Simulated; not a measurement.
# ThS (rocksalt): zero-pressure volume and bulk modulus with PBEsol + D3(BJ)

Aim: take the cell of ThS (rocksalt) to zero pressure with PBEsol + D3(BJ), then fit an equation of state.

Computed with an electronic-structure code (DFT PBEsol + D3(BJ), scalar-relativistic, plane waves, PAW, unless a step's input says otherwise).

21 further runs of the same task are left out: 1 that didn't finish, 20 set aside as unsound or not needed.

**1. The structure to begin with**

Symmetry: Fm-3m, No. 225, cubic system. The conventional cell has a = 5.682 Å, b = 5.682 Å, c = 5.682 Å, α = 90.00°, β = 90.00°, γ = 90.00°. Th (site symmetry m-3m) has 6 S at 2.84 Å as nearest neighbours. S (site symmetry m-3m) has 6 Th at 2.84 Å as nearest neighbours.

As a file:

```xyz
2
Lattice="0.0000 2.8410 2.8410 2.8410 0.0000 2.8410 2.8410 2.8410 0.0000" Properties=species:S:1:pos:R:3 pbc="T T T"
Th    2.8410    2.8410    2.8410
S     0.0000    0.0000    0.0000
```

At PBE, an earlier run found 2.35 GPa for this cell of 22.931 Å³/atom (8×8×8 mesh), a metal on this mesh.

**2. At the given cell**

Input file input.yaml:

```yaml
crystal:
  lattice:
    - [0.0, 2.8409996151, 2.8409996151]
    - [2.8409996151, 0.0, 2.8409996151]
    - [2.8409996151, 2.8409996151, 0.0]
  atoms:
    - { symbol: Th, position: [0.5, 0.5, 0.5] }
    - { symbol: S, position: [0.0, 0.0, 0.0] }
basis:
  ecutwfc: 420
  ecutrho_ratio: 4
kpoints:
  mp_grid: { grid: [8, 8, 8] }
hamiltonian:
  xc: pbesol
  dispersion: d3bj
scf:
  occupations: { method: gaussian, width: 0.05 }
output:
  forces: true
  stress: true
  eigenvalues: true
```

On the command line:

```bash
$ dft run input.yaml --threads 4 --pin off --max-ram 6144MiB --backend cpu --events-out ev --progress --plain --runs-dir out
```

The program printed (excerpt; [...] marks lines left out):

```text
Warning: RAYON_NUM_THREADS=4 ignored (pool sized by the plan → 4); use --threads N
[...]
Pseudopotentials: kind: paw
Pseudopotential: Th, paw, valence charge 12, recommended cutoff 420 eV (normal), Th.paw
Pseudopotential: S, paw, valence charge 6, recommended cutoff 420 eV (normal), S.paw
Functional definition: PBEsol
[...]
Crystal: 2 atoms, lattice volume = 45.861 Å³
Basis set: ecut = 420 eV, 893 PW (Γ), exchange–correlation on 54×54×54 points (8 copies of the dense FFT grid, shifted against one another)
Bands: 13, of which v1, the nominal top of the filled ones, is band 9 counted from 1 (8 counted from 0)
Symmetry: 48 space group operations
Space group: Fm-3m (ITA 225), of the structure as read, at distance tolerance 3.6e-5 Å
k-points: 29 of 512
[...]
SCF iter   1: F=—  HF=-13945.904665 eV  |F-HF|=—  |Δ(HF+E_count)|=         —  Δρ=3.46e-3  dr2=5.74e-3  ethr=1.77e-3  ⟨swp⟩=4.8  Hψ=1943  notcnv=0
[...]
SCF iter   6: F=-13945.903069 eV  HF=-13945.903069 eV  |F-HF|=9.88e-10  |Δ(HF+E_count)|=   1.30e-8  Δρ=3.38e-6  dr2=6.02e-9  ethr=5.56e-10  ⟨swp⟩=5.1  Hψ=1739  notcnv=0
[...]
SCF converged after 6 iterations
Free energy (F): -13945.903069 eV
[...]
E sigma→0 (E₀):  -13945.900809 eV
Entropy (-TS):   -0.004520 eV (-2.260 meV/atom)
Fermi energy:    14.997331 eV
[...]
--- Forces (eV/Å), atoms counted from 1 ---
  atom   1  Th     0.00000000    -0.00000000     0.00000000
  atom   2  S     -0.00000000    -0.00000000    -0.00000000
[...]
--- Stress (GPa, compression-positive) ---
       -5.398284       0.000000      -0.000000
        0.000000      -5.398284      -0.000000
        0.000000       0.000000      -5.398284
  P = ⅓ Tr σ = -5.3983 GPa (-53.983 kbar)
--- Band table (eV; the first three rows and the last of 29) ---
  k-point 0: bands = ["-24.8389", "-2.5355", "-2.5355", "-2.5355", "0.1385", "10.8915", "10.8915", "10.8915", "14.4442", "14.4442", "14.4442", "15.6729", "15.6729"]
[...]
```

Run time: 0.61 s. Hardware: 4 threads of Arm Neoverse V1, shared host; peak memory 0.33 GiB.

In short: volume 22.931 Å³/atom, pressure -5.40 GPa, a metal on this mesh.

**3. Stepping to 22.105 Å³/atom**

Edit input.yaml of step 2 so:

```diff
@@ -2,5 +2,5 @@
   lattice:
-    - [0.0, 2.8409996151, 2.8409996151]
-    - [2.8409996151, 0.0, 2.8409996151]
-    - [2.8409996151, 2.8409996151, 0.0]
+    - [0.0, 2.8065012351, 2.8065012351]
+    - [2.8065012351, 0.0, 2.8065012351]
+    - [2.8065012351, 2.8065012351, 0.0]
   atoms:
```

On the command line:

```bash
$ dft run input.yaml --threads 4 --pin off --max-ram 6144MiB --backend cpu --events-out ev --progress --plain --runs-dir out
```

The program printed (excerpt; [...] marks lines left out):

```text
Warning: RAYON_NUM_THREADS=4 ignored (pool sized by the plan → 4); use --threads N
[...]
[... 4 set-up lines as earlier in the session ...]
[...]
Crystal: 2 atoms, lattice volume = 44.211 Å³
Basis set: ecut = 420 eV, 869 PW (Γ), exchange–correlation on 54×54×54 points (8 copies of the dense FFT grid, shifted against one another)
Bands: 13, of which v1, the nominal top of the filled ones, is band 9 counted from 1 (8 counted from 0)
[... 1 set-up line as earlier in the session ...]
Space group: Fm-3m (ITA 225), of the structure as read, at distance tolerance 3.5e-5 Å
k-points: 29 of 512
[...]
SCF iter   1: F=—  HF=-13945.937102 eV  |F-HF|=—  |Δ(HF+E_count)|=         —  Δρ=3.26e-3  dr2=4.52e-3  ethr=1.77e-3  ⟨swp⟩=4.8  Hψ=1940  notcnv=0
[...]
SCF iter   6: F=-13945.935758 eV  HF=-13945.935758 eV  |F-HF|=5.86e-10  |Δ(HF+E_count)|=   1.22e-8  Δρ=3.03e-6  dr2=3.95e-9  ethr=5.56e-10  ⟨swp⟩=5.1  Hψ=1728  notcnv=0
[...]
SCF converged after 6 iterations
Free energy (F): -13945.935758 eV
[...]
E sigma→0 (E₀):  -13945.933505 eV
Entropy (-TS):   -0.004506 eV (-2.253 meV/atom)
Fermi energy:    15.578335 eV
[...]
--- Forces (eV/Å), atoms counted from 1 ---
  atom   1  Th     0.00000000    -0.00000000    -0.00000000
  atom   2  S     -0.00000000     0.00000000     0.00000000
[...]
--- Stress (GPa, compression-positive) ---
       -0.786181      -0.000000      -0.000000
        0.000000      -0.786181      -0.000000
        0.000000       0.000000      -0.786181
  P = ⅓ Tr σ = -0.7862 GPa (-7.862 kbar)
--- Band table (eV; the first three rows and the last of 29) ---
  k-point 0: bands = ["-24.1277", "-1.8223", "-1.8223", "-1.8223", "0.6347", "11.4466", "11.4466", "11.4466", "14.9900", "14.9900", "14.9900", "16.2770", "16.2770"]
[...]
```

Run time: 0.6 s. Hardware: 4 threads of Arm Neoverse V1, shared host; peak memory 0.32 GiB.

This gives: volume 22.105 Å³/atom, pressure -0.79 GPa, no gap.

**4. Stepping to 21.980 Å³/atom**

Edit input.yaml of step 3 so:

```diff
@@ -2,5 +2,5 @@
   lattice:
-    - [0.0, 2.8065012351, 2.8065012351]
-    - [2.8065012351, 0.0, 2.8065012351]
-    - [2.8065012351, 2.8065012351, 0.0]
+    - [0.0, 2.8011867148, 2.8011867148]
+    - [2.8011867148, 0.0, 2.8011867148]
+    - [2.8011867148, 2.8011867148, 0.0]
   atoms:
```

On the command line:

```bash
$ dft run input.yaml --threads 4 --pin off --max-ram 6144MiB --backend cpu --events-out ev --progress --plain --runs-dir out
```

The program printed (excerpt; [...] marks lines left out):

```text
Warning: RAYON_NUM_THREADS=4 ignored (pool sized by the plan → 4); use --threads N
[...]
[... 4 set-up lines as earlier in the session ...]
[...]
Crystal: 2 atoms, lattice volume = 43.960 Å³
Basis set: ecut = 420 eV, 869 PW (Γ), exchange–correlation on 54×54×54 points (8 copies of the dense FFT grid, shifted against one another)
Bands: 13, of which v1, the nominal top of the filled ones, is band 9 counted from 1 (8 counted from 0)
[... 2 set-up lines as earlier in the session ...]
k-points: 29 of 512
[...]
SCF iter   1: F=—  HF=-13945.937783 eV  |F-HF|=—  |Δ(HF+E_count)|=         —  Δρ=3.24e-3  dr2=4.37e-3  ethr=1.77e-3  ⟨swp⟩=4.8  Hψ=1938  notcnv=0
[...]
SCF iter   6: F=-13945.936370 eV  HF=-13945.936370 eV  |F-HF|=4.46e-10  |Δ(HF+E_count)|=   1.18e-8  Δρ=2.97e-6  dr2=3.66e-9  ethr=5.56e-10  ⟨swp⟩=5.1  Hψ=1737  notcnv=0
[...]
SCF converged after 6 iterations
Free energy (F): -13945.936370 eV
[...]
E sigma→0 (E₀):  -13945.934118 eV
Entropy (-TS):   -0.004503 eV (-2.252 meV/atom)
Fermi energy:    15.669897 eV
[...]
--- Forces (eV/Å), atoms counted from 1 ---
  atom   1  Th     0.00000000    -0.00000000    -0.00000000
  atom   2  S     -0.00000000     0.00000000     0.00000000
[...]
--- Stress (GPa, compression-positive) ---
        0.001708      -0.000000      -0.000000
        0.000000       0.001708       0.000000
        0.000000       0.000000       0.001708
  P = ⅓ Tr σ = 0.0017 GPa (0.017 kbar)
--- Band table (eV; the first three rows and the last of 29) ---
  k-point 0: bands = ["-24.0159", "-1.7100", "-1.7100", "-1.7100", "0.7137", "11.5345", "11.5345", "11.5345", "15.0760", "15.0760", "15.0760", "16.3723", "16.3723"]
[...]
```

Wall time 0.63 s (4 threads of Arm Neoverse V1, shared host); peak memory 0.32 GiB.

This gives: volume 21.980 Å³/atom, pressure 0.00 GPa, a metal on this mesh.

**5. Volume × 1.02 of the new zero**

Edit input.yaml of step 4 so:

```diff
@@ -2,5 +2,5 @@
   lattice:
-    - [0.0, 2.8011867148, 2.8011867148]
-    - [2.8011867148, 0.0, 2.8011867148]
-    - [2.8011867148, 2.8011867148, 0.0]
+    - [0.0, 2.8197381608, 2.8197381608]
+    - [2.8197381608, 0.0, 2.8197381608]
+    - [2.8197381608, 2.8197381608, 0.0]
   atoms:
```

On the command line:

```bash
$ dft run input.yaml --threads 4 --pin off --max-ram 6144MiB --backend cpu --events-out ev --progress --plain --runs-dir out
```

The program printed (excerpt; [...] marks lines left out):

```text
Warning: RAYON_NUM_THREADS=4 ignored (pool sized by the plan → 4); use --threads N
[...]
[... 4 set-up lines as earlier in the session ...]
[...]
Crystal: 2 atoms, lattice volume = 44.839 Å³
Basis set: ecut = 420 eV, 893 PW (Γ), exchange–correlation on 54×54×54 points (8 copies of the dense FFT grid, shifted against one another)
Bands: 13, of which v1, the nominal top of the filled ones, is band 9 counted from 1 (8 counted from 0)
[... 2 set-up lines as earlier in the session ...]
k-points: 29 of 512
[...]
SCF iter   1: F=—  HF=-13945.930345 eV  |F-HF|=—  |Δ(HF+E_count)|=         —  Δρ=3.34e-3  dr2=4.97e-3  ethr=1.77e-3  ⟨swp⟩=4.8  Hψ=1939  notcnv=0
[...]
SCF iter   6: F=-13945.928953 eV  HF=-13945.928953 eV  |F-HF|=7.88e-10  |Δ(HF+E_count)|=   1.47e-8  Δρ=3.12e-6  dr2=4.73e-9  ethr=5.56e-10  ⟨swp⟩=5.1  Hψ=1727  notcnv=0
[...]
SCF converged after 6 iterations
Free energy (F): -13945.928953 eV
[...]
E sigma→0 (E₀):  -13945.926696 eV
Entropy (-TS):   -0.004513 eV (-2.257 meV/atom)
Fermi energy:    15.352725 eV
[...]
--- Forces (eV/Å), atoms counted from 1 ---
  atom   1  Th     0.00000000    -0.00000000     0.00000000
  atom   2  S     -0.00000000     0.00000000     0.00000000
[...]
--- Stress (GPa, compression-positive) ---
       -2.655768       0.000000       0.000000
        0.000000      -2.655768      -0.000000
        0.000000      -0.000000      -2.655768
  P = ⅓ Tr σ = -2.6558 GPa (-26.558 kbar)
--- Band table (eV; the first three rows and the last of 29) ---
  k-point 0: bands = ["-24.4036", "-2.0992", "-2.0992", "-2.0992", "0.4410", "11.2304", "11.2304", "11.2304", "14.7781", "14.7781", "14.7781", "16.0423", "16.0423"]
[...]
```

It took 0.62 s on 4 threads of Arm Neoverse V1, shared host; peak memory 0.33 GiB.

Result: volume 22.420 Å³/atom, pressure -2.66 GPa, no gap.

**6. Volume × 1.04 of the new zero**

Edit input.yaml of step 5 so:

```diff
@@ -2,5 +2,5 @@
   lattice:
-    - [0.0, 2.8197381608, 2.8197381608]
-    - [2.8197381608, 0.0, 2.8197381608]
-    - [2.8197381608, 2.8197381608, 0.0]
+    - [0.0, 2.838048662, 2.838048662]
+    - [2.838048662, 0.0, 2.838048662]
+    - [2.838048662, 2.838048662, 0.0]
   atoms:
```

On the command line:

```bash
$ dft run input.yaml --threads 4 --pin off --max-ram 6144MiB --backend cpu --events-out ev --progress --plain --runs-dir out
```

The program printed (excerpt; [...] marks lines left out):

```text
Warning: RAYON_NUM_THREADS=4 ignored (pool sized by the plan → 4); use --threads N
[...]
[... 4 set-up lines as earlier in the session ...]
[...]
Crystal: 2 atoms, lattice volume = 45.718 Å³
Basis set: ecut = 420 eV, 893 PW (Γ), exchange–correlation on 54×54×54 points (8 copies of the dense FFT grid, shifted against one another)
Bands: 13, of which v1, the nominal top of the filled ones, is band 9 counted from 1 (8 counted from 0)
[... 2 set-up lines as earlier in the session ...]
k-points: 29 of 512
[...]
SCF iter   1: F=—  HF=-13945.909264 eV  |F-HF|=—  |Δ(HF+E_count)|=         —  Δρ=3.44e-3  dr2=5.61e-3  ethr=1.77e-3  ⟨swp⟩=4.7  Hψ=1940  notcnv=0
[...]
SCF iter   6: F=-13945.907724 eV  HF=-13945.907724 eV  |F-HF|=1.08e-9  |Δ(HF+E_count)|=   1.09e-8  Δρ=3.27e-6  dr2=5.53e-9  ethr=5.56e-10  ⟨swp⟩=5.1  Hψ=1739  notcnv=0
[...]
SCF converged after 6 iterations
Free energy (F): -13945.907724 eV
[...]
E sigma→0 (E₀):  -13945.905464 eV
Entropy (-TS):   -0.004520 eV (-2.260 meV/atom)
Fermi energy:    15.046149 eV
[...]
--- Forces (eV/Å), atoms counted from 1 ---
  atom   1  Th     0.00000000    -0.00000000    -0.00000000
  atom   2  S     -0.00000000     0.00000000     0.00000000
[...]
--- Stress (GPa, compression-positive) ---
       -5.036209       0.000000      -0.000000
        0.000000      -5.036209      -0.000000
       -0.000000      -0.000000      -5.036209
  P = ⅓ Tr σ = -5.0362 GPa (-50.362 kbar)
--- Band table (eV; the first three rows and the last of 29) ---
  k-point 0: bands = ["-24.7790", "-2.4756", "-2.4756", "-2.4756", "0.1798", "10.9379", "10.9379", "10.9379", "14.4901", "14.4901", "14.4901", "15.7236", "15.7236"]
[...]
```

Wall time 0.62 s (4 threads of Arm Neoverse V1, shared host); peak memory 0.33 GiB.

In short: volume 22.859 Å³/atom, pressure -5.04 GPa, no gap.

**7. Volume × 1.06 of the new zero**

Edit input.yaml of step 6 so:

```diff
@@ -2,5 +2,5 @@
   lattice:
-    - [0.0, 2.838048662, 2.838048662]
-    - [2.838048662, 0.0, 2.838048662]
-    - [2.838048662, 2.838048662, 0.0]
+    - [0.0, 2.8561258924, 2.8561258924]
+    - [2.8561258924, 0.0, 2.8561258924]
+    - [2.8561258924, 2.8561258924, 0.0]
   atoms:
```

On the command line:

```bash
$ dft run input.yaml --threads 4 --pin off --max-ram 6144MiB --backend cpu --events-out ev --progress --plain --runs-dir out
```

The program printed (excerpt; [...] marks lines left out):

```text
Warning: RAYON_NUM_THREADS=4 ignored (pool sized by the plan → 4); use --threads N
[...]
[... 4 set-up lines as earlier in the session ...]
[...]
Crystal: 2 atoms, lattice volume = 46.597 Å³
Basis set: ecut = 420 eV, 941 PW (Γ), exchange–correlation on 54×54×54 points (8 copies of the dense FFT grid, shifted against one another)
Bands: 13, of which v1, the nominal top of the filled ones, is band 9 counted from 1 (8 counted from 0)
[... 2 set-up lines as earlier in the session ...]
k-points: 29 of 512
[...]
SCF iter   1: F=—  HF=-13945.875886 eV  |F-HF|=—  |Δ(HF+E_count)|=         —  Δρ=3.54e-3  dr2=6.39e-3  ethr=1.77e-3  ⟨swp⟩=4.6  Hψ=1928  notcnv=0
[...]
SCF iter   6: F=-13945.874128 eV  HF=-13945.874128 eV  |F-HF|=9.26e-10  |Δ(HF+E_count)|=   1.60e-8  Δρ=3.64e-6  dr2=7.19e-9  ethr=5.56e-10  ⟨swp⟩=5.0  Hψ=1725  notcnv=0
[...]
SCF converged after 6 iterations
Free energy (F): -13945.874128 eV
[...]
E sigma→0 (E₀):  -13945.871867 eV
Entropy (-TS):   -0.004523 eV (-2.261 meV/atom)
Fermi energy:    14.749561 eV
[...]
--- Forces (eV/Å), atoms counted from 1 ---
  atom   1  Th     0.00000000    -0.00000000     0.00000000
  atom   2  S     -0.00000000     0.00000000     0.00000000
[...]
--- Stress (GPa, compression-positive) ---
       -7.168208      -0.000000       0.000000
       -0.000000      -7.168208       0.000000
        0.000000       0.000000      -7.168208
  P = ⅓ Tr σ = -7.1682 GPa (-71.682 kbar)
--- Band table (eV; the first three rows and the last of 29) ---
  k-point 0: bands = ["-25.1429", "-2.8398", "-2.8398", "-2.8398", "-0.0707", "10.6563", "10.6563", "10.6563", "14.2114", "14.2114", "14.2114", "15.3676", "15.4154"]
[...]
```

It took 0.62 s on 4 threads of Arm Neoverse V1, shared host; peak memory 0.33 GiB.

This gives: volume 23.299 Å³/atom, pressure -7.17 GPa, a metal on this mesh.

**8. Volume × 1.08 of the new zero**

Edit input.yaml of step 7 so:

```diff
@@ -2,5 +2,5 @@
   lattice:
-    - [0.0, 2.8561258924, 2.8561258924]
-    - [2.8561258924, 0.0, 2.8561258924]
-    - [2.8561258924, 2.8561258924, 0.0]
+    - [0.0, 2.8739771427, 2.8739771427]
+    - [2.8739771427, 0.0, 2.8739771427]
+    - [2.8739771427, 2.8739771427, 0.0]
   atoms:
```

On the command line:

```bash
$ dft run input.yaml --threads 4 --pin off --max-ram 6144MiB --backend cpu --events-out ev --progress --plain --runs-dir out
```

The program printed (excerpt; [...] marks lines left out):

```text
Warning: RAYON_NUM_THREADS=4 ignored (pool sized by the plan → 4); use --threads N
[...]
[... 4 set-up lines as earlier in the session ...]
[...]
Crystal: 2 atoms, lattice volume = 47.477 Å³
Basis set: ecut = 420 eV, 941 PW (Γ), exchange–correlation on 60×60×60 points (8 copies of the dense FFT grid, shifted against one another)
Bands: 13, of which v1, the nominal top of the filled ones, is band 9 counted from 1 (8 counted from 0)
[... 2 set-up lines as earlier in the session ...]
k-points: 29 of 512
[...]
SCF iter   1: F=—  HF=-13945.831419 eV  |F-HF|=—  |Δ(HF+E_count)|=         —  Δρ=3.64e-3  dr2=7.17e-3  ethr=1.77e-3  ⟨swp⟩=4.4  Hψ=1924  notcnv=0
[...]
SCF iter   6: F=-13945.829464 eV  HF=-13945.829464 eV  |F-HF|=9.24e-10  |Δ(HF+E_count)|=   1.32e-8  Δρ=3.90e-6  dr2=8.42e-9  ethr=5.56e-10  ⟨swp⟩=5.0  Hψ=1692  notcnv=0
[...]
SCF converged after 6 iterations
Free energy (F): -13945.829464 eV
[...]
E sigma→0 (E₀):  -13945.827202 eV
Entropy (-TS):   -0.004524 eV (-2.262 meV/atom)
Fermi energy:    14.462436 eV
[...]
--- Forces (eV/Å), atoms counted from 1 ---
  atom   1  Th     0.00000000    -0.00000000    -0.00000000
  atom   2  S     -0.00000000     0.00000000    -0.00000000
[...]
--- Stress (GPa, compression-positive) ---
       -9.076334      -0.000000      -0.000000
        0.000000      -9.076334       0.000000
       -0.000000       0.000000      -9.076334
  P = ⅓ Tr σ = -9.0763 GPa (-90.763 kbar)
--- Band table (eV; the first three rows and the last of 29) ---
  k-point 0: bands = ["-25.4957", "-3.1924", "-3.1924", "-3.1924", "-0.3112", "10.3851", "10.3851", "10.3851", "13.9416", "13.9416", "13.9416", "14.9537", "15.1175"]
[...]
```

Wall time 0.61 s (4 threads of Arm Neoverse V1, shared host); peak memory 0.33 GiB.

Read off: volume 23.738 Å³/atom, pressure -9.08 GPa, a metal on this mesh.

**9. Energy and pressure against volume**

Energies have the smearing extrapolated to zero and count from the lowest point.

```csv
volume (Å³/atom),energy (meV/atom),pressure (GPa)
21.980,0.00,0.00
22.420,3.71,-2.66
22.859,14.33,-5.04
23.299,31.13,-7.17
23.738,53.46,-9.08
```

volume (Å³/atom), energy (meV/atom) and a bar:
```
    21.98        0.0 
    22.42        3.7 ##
    22.86       14.3 ########
    23.30       31.1 #################
    23.74       53.5 ##############################
```

**10. Outcome**

| quantity | value |
| --- | --- |
| V0 | 21.980 Å³/atom |
| B0 | 140 GPa |
| gap on the mesh | none (metal) |
| dispersion energy | -518 meV/atom |
| time in all | 4.3 s |

PBEsol + D3(BJ) puts the minimum at 21.98 Å³/atom, -4.1 % from the cell given, which stood at 2.4 GPa under PBE, with a bulk modulus of 140 GPa. The PAW datasets were made for PBE. Spin–orbit coupling is left out, though the cell holds Th; in elements this heavy it can shift levels and gaps by tenths of an eV.
